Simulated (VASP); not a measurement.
# MgSe3 (P6/mmm) in VASP: reference runs, part 2 of 3

VASP 6.6.1.

**3. Single point, PBE (atoms moved at random, drawn with an rms of 0.05 Å)**

The input, INCAR:

```
SYSTEM = MgSe3
PREC = Accurate ; ENCUT = 520
EDIFF = 1E-7 ; ISMEAR = -1
SIGMA = 0.05 ; LREAL = .False.
LASPH = .True. ; NELM = 80
ALGO = Normal ; ISIF = 2
LWAVE = .False. ; LCHARG = .False.
GGA = PE ; NBANDS = 18
```

The input, KPOINTS:

```
regular mesh
0
Gamma
  6 6 8
  0 0 0
```

The input, POSCAR:

```
MgSe3
1.0
    5.4937900000      0.0000000000      0.0000000000
   -2.7469000000      4.7577600000      0.0000000000
    0.0000000000      0.0000000000      3.5852900000
Mg Se
1 3
Direct
   -0.0137260000     -0.0027550000     -0.0192260000
    0.5042930000      0.0060090000      0.5015860000
   -0.0015760000      0.4984100000      0.4974200000
    0.4962400000      0.4921880000      0.4967260000
```

Potentials or basis: VASP PAW PBE potentials, release 64 (Mg, Se).

Launch:

```bash
$ cat potpaw_PBE.64/Mg/POTCAR potpaw_PBE.64/Se/POTCAR > POTCAR
$ mpirun -np 1 vasp_std > vasp.out
```

OUTCAR:

```text
SYSTEM = MgSe3
   PREC = Accurate
   ENCUT = 520
   EDIFF = 1E-7
   ISMEAR = -1
   LREAL = .False.
   LASPH = .True.
   NELM = 80
   ISIF = 2
   GGA = PE

 ion  position               nearest neighbor table
   1  0.986  0.997  0.981-   2 3.18   3 3.23
   2  0.504  0.006  0.502-   4 2.69   3 2.71   3 2.78   1 3.18
   3  0.998  0.498  0.497-   2 2.71   4 2.74   4 2.75   2 2.78   1 3.23
   4  0.496  0.492  0.497-   2 2.69   3 2.74   3 2.75

  LATTYP: Found a hexagonal cell.
 ALAT       =     5.4937900000
 C/A-ratio  =     0.6526077626

  Lattice vectors:

 A1 = (   5.4937900000,   0.0000000000,   0.0000000000)
 A2 = (  -2.7469000000,   4.7577600000,   0.0000000000)
 A3 = (   0.0000000000,   0.0000000000,   3.5852900000)

Analysis of symmetry for initial positions (statically):
=====================================================================
 Subroutine PRICEL returns:
 Original cell was already a primitive cell.

 Routine SETGRP: Setting up the symmetry group for a
 hexagonal supercell.

 Subroutine GETGRP returns: Found  1 space group operations
 (whereof  1 operations were pure point group operations)
 out of a pool of 24 trial point group operations.

The static configuration has the point symmetry C_1 .

Analysis of symmetry for dynamics (positions and initial velocities):
=====================================================================
 Subroutine PRICEL returns:
 Original cell was already a primitive cell.

 Routine SETGRP: Setting up the symmetry group for a
 hexagonal supercell.

 Subroutine GETGRP returns: Found  1 space group operations
 (whereof  1 operations were pure point group operations)
 out of a pool of 24 trial point group operations.

The dynamic configuration has the point symmetry C_1 .

 Subroutine INISYM returns: Found  1 space group operations
 (whereof  1 operations are pure point group operations),
 and found     1 'primitive' translations

----------------------------------------------------------------------------------------

                                     Primitive cell

  volume of cell :      93.7128

  direct lattice vectors                    reciprocal lattice vectors
     5.493790000  0.000000000  0.000000000     0.182023703  0.105091663  0.000000000
    -2.746900000  4.757760000  0.000000000     0.000000000  0.210182943  0.000000000
     0.000000000  0.000000000  3.585290000     0.000000000  0.000000000  0.278917466

  length of vectors
     5.493790000  5.493791025  3.585290000     0.210182982  0.210182943  0.278917466

  position of ions in fractional coordinates (direct lattice)
     0.986274000  0.997245000  0.980774000
     0.504293000  0.006009000  0.501586000
     0.998424000  0.498410000  0.497420000
     0.496240000  0.492188000  0.496726000

  ion indices of the primitive-cell ions
   primitive index   ion index
                 1           1
                 2           2
                 3           3
                 4           4

----------------------------------------------------------------------------------------

 KPOINTS: regular mesh

Automatic generation of k-mesh.
 Grid dimensions read from file:
 generate k-points for:    6    6    8

 Generating k-lattice:

  Cartesian coordinates                     Fractional coordinates (reciprocal lattice)
     0.030337284  0.017515277  0.000000000     0.166666667  0.000000000  0.000000000
     0.000000000  0.035030491  0.000000000     0.000000000  0.166666667  0.000000000
     0.000000000  0.000000000  0.034864683     0.000000000  0.000000000  0.125000000

  Length of vectors
     0.035030497  0.035030491  0.034864683

  Shift w.r.t. Gamma in fractional coordinates (k-lattice)
     0.000000000  0.000000000  0.000000000

 Subroutine IBZKPT returns following result:
 ===========================================

 Found    148 irreducible k-points:

 Following reciprocal coordinates:
            Coordinates               Weight
  0.000000  0.000000  0.000000      1.000000
  0.166667  0.000000  0.000000      2.000000
  0.000000  0.166667  0.000000      2.000000
 -0.166667  0.166667  0.000000      2.000000
  0.333333 -0.000000  0.000000      2.000000
  0.000000  0.333333  0.000000      2.000000
[... 16 lines left out ...]
  0.000000  0.166667  0.125000      2.000000
 -0.166667  0.166667  0.125000      2.000000
 [... further k-points ...]
   k-points           NKPTS =    148   k-points in BZ     NKDIM =    148   number of bands    NBANDS=     18
   number of dos      NEDOS =    301   number of ions     NIONS =      4
   total plane-waves  NPLWV =  49392
   dimension x,y,z NGX =    42 NGY =   42 NGZ =   28
   dimension x,y,z NGXF=    84 NGYF=   84 NGZF=   56
   ions per type =               1   3
   NGX,Y,Z   is equivalent  to a cutoff of  12.71, 12.71, 12.98 a.u.
   NGXF,Y,Z  is equivalent  to a cutoff of  25.42, 25.42, 25.97 a.u.
 SYSTEM =  MgSe3
   PREC   = accura    normal or accurate (medium, high low for compatibility)
   ISTART =      0    job   : 0-new  1-cont  2-samecut
   ICHARG =      2    charge: 1-file 2-atom 10-const
   ISPIN  =      1    spin polarized calculation?
   LNONCOLLINEAR =      F non collinear calculations
   LSORBIT =      F    spin-orbit coupling
   LASPH  =      T    aspherical Exc in radial PAW
   ENCUT  =  520.0 eV  38.22 Ry    6.18 a.u.  10.21 10.21  6.67*2*pi/ulx,y,z
   NELM   =     80;   NELMIN=  2; NELMDL= -5     # of ELM steps
   EDIFF  = 0.1E-06   stopping-criterion for ELM
   LREAL  =      F    real-space projection
   EDIFFG = 0.1E-05   stopping-criterion for IOM
   NSW    =      0    number of steps for IOM
   IBRION =     -1    ionic relax: 0-MD 1-quasi-New 2-CG
   NFREE  =      0    steps in history (QN), initial steepest desc. (CG)
   ISIF   =      2    stress and relaxation
   ISYM   =      2    0-nonsym 1-usesym 2-fastsym
   POTIM  = 0.5000    time-step for ionic-motion
   TEBEG  =    0.0;   TEEND  =   0.0 temperature during run
   PSTRESS=    0.0 pullay stress
   NELECT =      20.0000    total number of electrons
   NUPDOWN=      -1.0000    fix difference up-down
   EMIN   =  10.00;   EMAX   =-10.00  energy-range for DOS
   EFERMI =   0.00;   METHOD = LEGACY
   ISMEAR =    -1;   SIGMA  =   0.05  broadening in eV -4-tet -1-fermi 0-gaus
   EFERMI_NEDOS =   21; number of points for ismear=-14 and -15
   IALGO  =     38    algorithm
   IMIX   =      4    mixing-type and parameters
     AMIX     =   0.40;   BMIX     =  1.00
     AMIX_MAG =   1.60;   BMIX_MAG =  1.00
  volume/ion in A,a.u.               =      23.43       158.10
  Fermi-wavevector in a.u.,A,eV,Ry     =   0.978330  1.848775 13.022529  0.957129
  Thomas-Fermi vector in A             =   2.109097
   LORBIT       =      0    0 simple, 1 ext, 2 COOP (PROOUT), +10 PAW based schemes
   GGA     = PE    functional components
   LHFCALC =     F    Hartree Fock is set to
   AEXX    =    0.0000 exact exchange contribution
   IVDW    =     0    specifies the selected vdW correction
   LEPSILON=     F    determine dielectric tensor
   LRPA    =     F    only Hartree local field effects (RPA)
 non-spin polarized calculation
  energy-cutoff  :      520.00
  volume of cell :       93.71
 maximum number of plane-waves:      2552
 NGX is ok and might be reduce to    42
   NGX = 21   NGY = 21   NGZ = 13

 number of electron      20.0000001 magnetization

 Free energy of the ion-electron system (eV)
  ---------------------------------------------------
  ext. energy  EPLUGINS =         0.00000000
  ---------------------------------------------------
  free energy    TOTEN  =       -11.76562452 eV

  energy without entropy =      -11.72907756  energy(sigma->0) =      -11.74735104

 E-fermi :   3.8977     XC(G=0):  -9.3639

 val. band max:        3.8971945587   @ k =   0.1667   0.1667   0.0000
 cond. band min:       3.9021329415   @ k =  -0.3333   0.3333   0.5000
 fundamental gap:      0.0049383828
 Fermi energy:         3.8977231986

 k-point     1 :       0.0000    0.0000    0.0000
  band No.  band energies     occupation
      1     -11.5107      2.00000
      2      -7.8911      2.00000
      3      -7.8892      2.00000
      4      -3.1767      2.00000
      5      -1.3660      2.00000
      6      -1.3545      2.00000
[... 481 lines left out ...]
      5      -1.3564      2.00000
      6      -0.9184      2.00000
[... 10 lines left out ...]
     17      11.2165      0.00000
     18      11.7889      0.00000

 [... further k-points ...]

------------------------ aborting loop because EDIFF is reached ----------------------------------------

  FORCE on cell =-STRESS in cart. coord.  units (eV):
  Direction    XX          YY          ZZ          XY          YZ          ZX
  --------------------------------------------------------------------------------------
  -------------------------------------------------------------------------------------
  Total        0.4546538      0.3879624      0.0239223     -0.0116398     -0.0084526      0.0105365
  in kB        7.7730698      6.6328683      0.4089913     -0.1990021     -0.1445118      0.1801383
  external PRESSURE =       4.9383098 kB  Pullay stress =       0.0000000 kB

 VOLUME and BASIS-vectors are now :
 -----------------------------------------------------------------------------
  energy-cutoff  :      520.00
  volume of cell :       93.71
      direct lattice vectors                 reciprocal lattice vectors
     5.493790000  0.000000000  0.000000000     0.182023703  0.105091663  0.000000000
    -2.746900000  4.757760000  0.000000000     0.000000000  0.210182943  0.000000000
     0.000000000  0.000000000  3.585290000     0.000000000  0.000000000  0.278917466

 POSITION                                       TOTAL-FORCE (eV/Angst)
 -----------------------------------------------------------------------------------
      2.67905      4.74465      3.51636        -0.089627     -0.009870     -0.002910
      2.75397      0.02859      1.79833         0.132709     -0.262833      0.002219
      4.11605      2.37132      1.78339         0.133144      0.197205      0.000340
      1.37425      2.34171      1.78091        -0.176226      0.075497      0.000350
 -----------------------------------------------------------------------------------
    total drift:                                0.000073      0.000007      0.000042

  FREE ENERGIE OF THE ION-ELECTRON SYSTEM (eV)
  ---------------------------------------------------
  free  energy   TOTEN  =       -11.7656245170 eV

  energy  without entropy=      -11.7290775562  energy(sigma->0) =      -11.74735104
```

OSZICAR:

```text
N       E                     dE             d eps       ncg     rms          rms(c)
DAV:   1     0.892008740756E+02    0.89201E+02   -0.80272E+03  5328   0.918E+02
DAV:   2    -0.521957787098E+01   -0.94420E+02   -0.89888E+02  7316   0.150E+02
DAV:   3    -0.122157253559E+02   -0.69961E+01   -0.69231E+01  6196   0.445E+01
DAV:   4    -0.122758965351E+02   -0.60171E-01   -0.60128E-01  6424   0.481E+00
DAV:   5    -0.122762790486E+02   -0.38251E-03   -0.38250E-03  6146   0.398E-01    0.652E+00
DAV:   6    -0.118486717108E+02    0.42761E+00   -0.50445E-01  5862   0.233E+00    0.399E+00
DAV:   7    -0.117753183615E+02    0.73353E-01   -0.25236E-01  6282   0.179E+00    0.115E+00
DAV:   8    -0.117736157242E+02    0.17026E-02   -0.96979E-02  5626   0.118E+00    0.339E-01
DAV:   9    -0.117656079747E+02    0.80077E-02   -0.19782E-02  5744   0.549E-01    0.596E-02
DAV:  10    -0.117656848606E+02   -0.76886E-04   -0.90621E-04  6168   0.132E-01    0.420E-02
DAV:  11    -0.117656315488E+02    0.53312E-04   -0.30582E-04  5784   0.661E-02    0.131E-02
DAV:  12    -0.117656246441E+02    0.69047E-05   -0.19947E-05  5720   0.202E-02    0.401E-03
DAV:  13    -0.117656245538E+02    0.90242E-07   -0.29065E-06  6498   0.692E-03    0.161E-03
DAV:  14    -0.117656245170E+02    0.36839E-07   -0.12133E-07  5228   0.172E-03
   1 F= -.11765625E+02 E0= -.11747351E+02  d E =-.365470E-01
```

stdout:

```text
POSCAR found type information on POSCAR MgSe
 POSCAR found :  2 types and       4 ions
 scaLAPACK will be used
 LDA part: xc-table for (Slater+PW92), standard interpolation
 POSCAR, INCAR and KPOINTS ok, starting setup
 FFT: planning ... GRIDC
 FFT: planning ... GRID_SOFT
 FFT: planning ... GRID
 WAVECAR not read
 entering main loop
```

Wall time 95 s (1 thread of Intel Xeon 6975P-C (Granite Rapids), shared host); peak memory 0.38 GiB.

What came out:

```
Free energy            : -11.7656 eV
Pressure               : 0.5 GPa
Largest force          : 0.294 eV/Å
Band gap on the k mesh : none (metal or under the smearing width)
```

Forces on the atoms (eV/Å):
```
Mg  -0.090 -0.010 -0.003
Se   0.133 -0.263  0.002
Se   0.133  0.197  0.000
Se  -0.176  0.075  0.000
```

Stress tensor (GPa, compression positive):
```
 0.78 -0.02  0.02
-0.02  0.66 -0.01
 0.02 -0.01  0.04
```

Levels at points of the mesh, in eV from the Fermi level:
| k point | band 8 | band 9 | band 10 | band 11 | band 12 | band 13 |
| --- | --- | --- | --- | --- | --- | --- |
| (0.00, 0.00, 0.00) | -1.78 | 0.62 | 0.62 | 2.07 | 3.36 | 3.37 |
| (0.50, 0.00, 0.00) | -1.91 | -1.46 | -0.66 | 0.51 | 1.70 | 3.12 |
| (0.00, 0.50, 0.00) | -1.92 | -1.46 | -0.66 | 0.51 | 1.71 | 3.15 |
| (0.50, 0.50, 0.00) | -1.82 | -1.46 | -0.66 | 0.51 | 1.70 | 3.17 |
| (0.00, 0.00, 0.50) | -2.08 | -2.08 | 0.64 | 2.40 | 2.60 | 2.62 |
| (0.50, 0.00, 0.50) | -2.27 | -2.01 | -1.58 | -1.45 | 0.64 | 3.53 |
| (0.00, 0.50, 0.50) | -2.27 | -2.07 | -1.50 | -1.46 | 0.64 | 3.52 |
| (0.50, 0.50, 0.50) | -2.27 | -2.02 | -1.67 | -1.34 | 0.65 | 3.53 |

**4. Equation of state, PBE, 22.02 Å³/atom (volume scaled by 0.94)**

The input, INCAR:

```
PREC     = Accurate       # precision mode
ENCUT    = 520            # plane-wave cutoff, eV
EDIFF    = 1E-7           # SCF threshold, eV
ISMEAR   = -1             # smearing method
SIGMA    = 0.05           # smearing width, eV
LREAL    = F              # projectors in reciprocal space
LASPH    = T              # aspherical terms in the spheres
NELM     = 60             # most SCF steps
ALGO     = Normal         # electronic algorithm
ISIF     = 2              # what is computed and relaxed
LWAVE    = F              # write WAVECAR
LCHARG   = F              # write CHGCAR
GGA      = PE             # functional
NBANDS   = 18             # bands
```

The input, KPOINTS:

```
regular mesh
0
Gamma
  6 6 8
```

The input, POSCAR:

```
MgSe3
1.0
    5.3816403682      0.0000000000      0.0000000000
   -2.6908250820      4.6606356046      0.0000000000
    0.0000000000      0.0000000000      3.5121002797
Mg Se
1 3
Direct
    0.0000000000      0.0000000000      0.0000000000
    0.5000000000      0.0000000000      0.5000000000
    0.0000000000      0.5000000000      0.5000000000
    0.5000000000      0.5000000000      0.5000000000
```

Launch:

```bash
$ cat potpaw_PBE.64/Mg/POTCAR potpaw_PBE.64/Se/POTCAR > POTCAR
$ mpirun -np 1 vasp_std > vasp.out
```

It took 20 s on 1 thread of Intel Xeon 6975P-C (Granite Rapids), shared host; peak memory 0.22 GiB.

Results (log left out):

```
Free energy            : -11.6894 eV
Pressure               : 4.3 GPa
Band gap on the k mesh : none (metal or under the smearing width)
```

**5. Equation of state, PBE, 22.49 Å³/atom (volume scaled by 0.96)**

The input, INCAR:

```
SYSTEM = MgSe3
  PREC = Accurate
  ENCUT = 520
  EDIFF = 1E-7
  ISMEAR = -1
  SIGMA = 0.05
  LREAL = .FALSE.
  LASPH = .TRUE.
  NELM = 60
  ALGO = Normal
  ISIF = 2
  LWAVE = .FALSE.
  LCHARG = .FALSE.
  GGA = PE
  NBANDS = 18
```

The input, KPOINTS:

```
Automatic mesh
0
G
  6 6 8
  0 0 0
```

The input, POSCAR:

```
MgSe3
1.0
    5.4195404927      0.0000000000      0.0000000000
   -2.7097751788      4.6934580635      0.0000000000
    0.0000000000      0.0000000000      3.5368341952
Mg Se
1 3
Direct
    0.0000000000      0.0000000000      0.0000000000
    0.5000000000      0.0000000000      0.5000000000
    0.0000000000      0.5000000000      0.5000000000
    0.5000000000      0.5000000000      0.5000000000
```

Launch:

```bash
$ cat potpaw_PBE.64/Mg/POTCAR potpaw_PBE.64/Se/POTCAR > POTCAR
$ mpirun -np 1 vasp_std > vasp.out
```

It took 20 s on 1 thread of Intel Xeon 6975P-C (Granite Rapids), shared host; peak memory 0.22 GiB.

It converged, with:

```yaml
Free_energy: -11.7309 eV
Pressure: 2.8 GPa
Band_gap_on_the_k_mesh: none (metal or under the smearing width)
```

**6. Equation of state, PBE, 22.96 Å³/atom (volume scaled by 0.98)**

The input, INCAR:

```
  ALGO = Normal
  EDIFF = 1E-7
  ENCUT = 520
  GGA = PE
  ISIF = 2
  ISMEAR = -1
  LASPH = T
  LCHARG = F
  LREAL = F
  LWAVE = F
  NBANDS = 18
  NELM = 80
  PREC = Accurate
  SIGMA = 0.05
```

The input, KPOINTS:

```
k-points
0
Gamma
  6 6 8
```

The input, POSCAR:

```
MgSe3
1.0
    5.4569178152      0.0000000000      0.0000000000
   -2.7284638740      4.7258277627      0.0000000000
    0.0000000000      0.0000000000      3.5612269260
Mg Se
1 3
Direct
    0.0000000000      0.0000000000      0.0000000000
    0.5000000000      0.0000000000      0.5000000000
    0.0000000000      0.5000000000      0.5000000000
    0.5000000000      0.5000000000      0.5000000000
```

Potentials or basis: VASP PAW PBE potentials, release 64 (Mg, Se).

Launch:

```bash
$ cat potpaw_PBE.64/Mg/POTCAR potpaw_PBE.64/Se/POTCAR > POTCAR
$ mpirun -np 1 vasp_std > vasp.out
```

Wall time 27 s (1 thread of Intel Xeon 6975P-C (Granite Rapids), shared host); peak memory 0.23 GiB.

The run converged. Its results:

* Free energy: -11.7566 eV
* Pressure: 1.6 GPa
* Band gap on the k mesh: none (metal or under the smearing width)

**7. Equation of state, PBE, 23.90 Å³/atom (volume scaled by 1.02)**

The input, INCAR:

```
PREC     = Accurate       # precision mode
ENCUT    = 520            # plane-wave cutoff, eV
EDIFF    = 1E-7           # SCF threshold, eV
ISMEAR   = -1             # smearing method
SIGMA    = 0.05           # smearing width, eV
LREAL    = False          # projectors in reciprocal space
LASPH    = True           # aspherical terms in the spheres
NELM     = 80             # most SCF steps
ALGO     = Normal         # electronic algorithm
ISIF     = 2              # what is computed and relaxed
LWAVE    = False          # write WAVECAR
LCHARG   = False          # write CHGCAR
GGA      = PE             # functional
NBANDS   = 18             # bands
```

The input, KPOINTS:

```
regular mesh
0
Gamma
  6 6 8
```

The input, POSCAR:

```
MgSe3
1.0
    5.5301737756      0.0000000000      0.0000000000
   -2.7650919209      4.7892692626      0.0000000000
    0.0000000000      0.0000000000      3.6090343344
Mg Se
1 3
Direct
    0.0000000000      0.0000000000      0.0000000000
    0.5000000000      0.0000000000      0.5000000000
    0.0000000000      0.5000000000      0.5000000000
    0.5000000000      0.5000000000      0.5000000000
```

Launch:

```bash
$ cat potpaw_PBE.64/Mg/POTCAR potpaw_PBE.64/Se/POTCAR > POTCAR
$ mpirun -np 1 vasp_std > vasp.out
```

Wall time 29 s (1 thread of Intel Xeon 6975P-C (Granite Rapids), shared host); peak memory 0.24 GiB.

The run converged. Its results:

* Free energy: -11.7668 eV
* Pressure: -0.6 GPa
* Band gap on the k mesh: none (metal or under the smearing width)

(Continued in part 3 of 3.)
